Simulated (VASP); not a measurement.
Crystal: Li3TaB4.

```xyz
8
Lattice="-2.7868 2.7868 2.7868 2.7868 -2.7868 2.7868 2.7868 2.7868 -2.7868" Properties=species:S:1:pos:R:3 pbc="T T T"
Li    2.7868    0.0000    0.0000
Li    0.0000    0.0000    2.7868
Li    0.0000    2.7868    0.0000
Ta    0.0000    0.0000    0.0000
B     0.9147    0.9147   -0.9147
B    -0.9147    0.9147    0.9147
B     0.9147   -0.9147    0.9147
B     1.8721    1.8721    1.8721
```

The cell was built by a generator and needn't be a form met in nature.

The cell isn't the ideal one: species swapped into the Tl3VS4 type (I-43m, No. 217).

* Program: VASP 6.6.1
* Task: relaxation of cell and atoms
* Functional: PBE
* Potentials or basis: VASP PAW PBE potentials, release 64 (Li_sv, Ta_pv, B)
* Cutoff: 600 eV
* k mesh: 4 × 4 × 4
* Occupations: gaussian, width 0.1 eV
* Spin: no spin polarisation

At the start: pressure 73.9 GPa; volume 10.82 Å³/atom.

**Question.** Where does the relaxation end?

**Answer.** Over 17 steps the energy falls by 2750.4 meV/atom and the volume is 9.64 Å³/atom (-10.9 %); space group Im-3m (No. 229, to 0.05 Å).

Step by step:
```
step  energy change (eV)  largest force (eV/Å)  pressure (GPa)  volume (Å³)
   1              0.0000               18.8017           73.92        86.57
   2            -11.0335                0.3549          -20.91       165.42
   3            -17.6163                0.2884          -18.24       119.03
   4            -17.8701                0.6584          -16.28       116.09
   5            -18.0361                1.8552          -10.35       109.74
   6            -18.0557                1.5574          -11.78       111.04
   7            -19.4509                1.8160           -9.88        98.62
   8            -21.0034                1.7488           26.61        66.99
   9            -21.1926                2.3373            5.56        77.41
  10            -21.2764                2.2598           12.05        73.33
  11            -21.8141                0.2691           11.29        71.79
  12            -21.8145                0.2085           11.37        71.74
  13            -21.9894                0.2174            1.97        76.15
  14            -21.9953                0.2167            0.05        77.23
  15            -21.9953                0.2168            0.24        77.11
  16            -22.0002                0.1322            0.21        77.12
  17            -22.0031                0.0014            0.17        77.13
```

Final structure:
```
CELL_PARAMETERS angstrom
-2.68152 2.68152 2.68152
2.68152 -2.68152 2.68152
2.68152 2.68152 -2.68152
ATOMIC_POSITIONS crystal
Li 0.00000 0.50000 0.50000
Li 0.50000 0.50000 0.00000
Li 0.50000 0.00000 0.50000
Ta 0.00000 0.00000 0.00000
B 0.00000 0.00000 0.50003
B 0.50003 0.00000 0.00000
B 0.00000 0.50003 0.00000
B 0.49998 0.49998 0.49998
```

Caveat: the k mesh is coarse (spacing up to 0.40 Å⁻¹), so the values aren't converged; the cutoff is under 1.25 times the usual one of these potentials, so pressure, stress and relaxed cells hold a basis-set (Pulay) error.

The PBE cell relaxation behind this (8 atoms in its input) needed 3.5 min (wall time) on one MPI rank of Intel Xeon 6975P-C (Granite Rapids). The command was `mpirun -np 1 vasp_std > vasp.out`. The host was shared with other jobs.
